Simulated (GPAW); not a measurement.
A calculation with GPAW 26.7.0 of CrN (cli, structure from a P1 CIF):

The input CrN.cif:

```cif
data_CrN
_cell_length_a 2.50869000
_cell_length_b 2.50869000
_cell_length_c 2.50869000
_cell_angle_alpha 90.00000000
_cell_angle_beta 90.00000000
_cell_angle_gamma 90.00000000
_space_group_name_H-M_alt 'P1'
_space_group_name_Hall 'P 1'
_space_group_IT_number 1
loop_
_space_group_symop_operation_xyz
'x,y,z'
loop_
_atom_site_label
_atom_site_type_symbol
_atom_site_symmetry_multiplicity
_atom_site_Wyckoff_symbol
_atom_site_fract_x
_atom_site_fract_y
_atom_site_fract_z
_atom_site_occupancy
Cr1 Cr 1 a 0.5000000000 0.5000000000 0.5000000000 1
N1 N 1 a 0.0000000000 0.0000000000 0.0000000000 1
```

Potentials or basis: GPAW PAW data sets (gpaw-data 1.2.1), pw.

The run is started by

```sh
$ OMP_NUM_THREADS=1 gpaw run CrN.cif -p 'mode=PW(800),xc=PBE,kpts={size:(11,11,11),gamma:True},occupations={name:fermi-dirac,width:0.05},nbands=15,convergence={density:1e-05,energy:1e-05},maxiter=150,txt=gpaw.txt' --properties efsMm -w gs.gpw --modify 'atoms.set_initial_magnetic_moments([3.0, 0.0])'
```

The cell was built by a generator and needn't be a form met in nature.

Task: Write the same calculation in another form: ASE script, structure typed inline.

Result: As run:

run.py

```python
from ase import Atoms
from ase.dft.bandgap import bandgap
from ase.io import write
from ase.units import Bohr, GPa
from gpaw import GPAW, PW
from gpaw.elf import elf_from_dft_calculation

atoms = Atoms(['Cr', 'N'],
              cell=[[2.50869, 0.0, 0.0],
                    [0.0, 2.50869, 0.0],
                    [0.0, 0.0, 2.50869]],
              scaled_positions=[[0.5, 0.5, 0.5],
                                [0.0, 0.0, 0.0]],
              pbc=True)
atoms.set_initial_magnetic_moments([3.0, 0.0])

calc = GPAW(mode=PW(800),
            xc='PBE',
            kpts={'size': (11, 11, 11), 'gamma': True},
            occupations={'name': 'fermi-dirac', 'width': 0.05},
            nbands=15,
            convergence={'density': 1e-05, 'energy': 1e-05},
            maxiter=150,
            txt='gpaw.txt')
atoms.calc = calc
energy = atoms.get_potential_energy()
forces = atoms.get_forces()
stress = atoms.get_stress()
calc.write('gs.gpw')
write('result.traj', atoms)
print(f'Energy: {energy:.6f} eV')
print('Forces (eV/A):')
print(forces.round(4))
print('Stress (GPa):', (stress / GPa).round(3))
print('Moments:', calc.get_magnetic_moments().round(3))
print('Fermi level:', round(calc.get_fermi_level(), 4), 'eV')
print(f'Gap: {bandgap(calc)[0]:.4f} eV, direct: {bandgap(calc, direct=True)[0]:.4f} eV')

# fields on the real-space grid
write('density.cube', atoms, data=calc.get_pseudo_density() * Bohr**3)
write('potential.cube', atoms, data=calc.get_electrostatic_potential())
write('spin.cube', atoms, data=(calc.get_pseudo_density(spin=0) - calc.get_pseudo_density(spin=1)) * Bohr**3)
write('elf.cube', atoms, data=elf_from_dft_calculation(calc).data)
```

Potentials or basis: GPAW PAW data sets (gpaw-data 1.2.1), pw.

Launch:

```sh
$ OMP_NUM_THREADS=1 python run.py
```

Both were run:

|  | cli, structure from a P1 CIF | ASE script, structure typed inline |
| --- | --- | --- |
| Pressure | 1.6 GPa | 1.6 GPa |
| Band gap on the k mesh | none (metal or under the smearing width) | none (metal or under the smearing width) |
| Net moment | 0.91 μB per cell | 0.91 μB per cell |
| Site moments | Cr +1.00; N -0.07 μB | Cr +1.00; N -0.07 μB |

Keys that steer only the numerical path or the files written may differ.

Caveat: a cell with one magnetic atom can't hold antiferromagnetic order, which such compounds often take.

Two timed runs behind this (PBE single point; inputs of 2 atoms) took 31 s of wall time each, on one thread of Arm Neoverse V2. The hosts were shared with other jobs, which can slow a run.
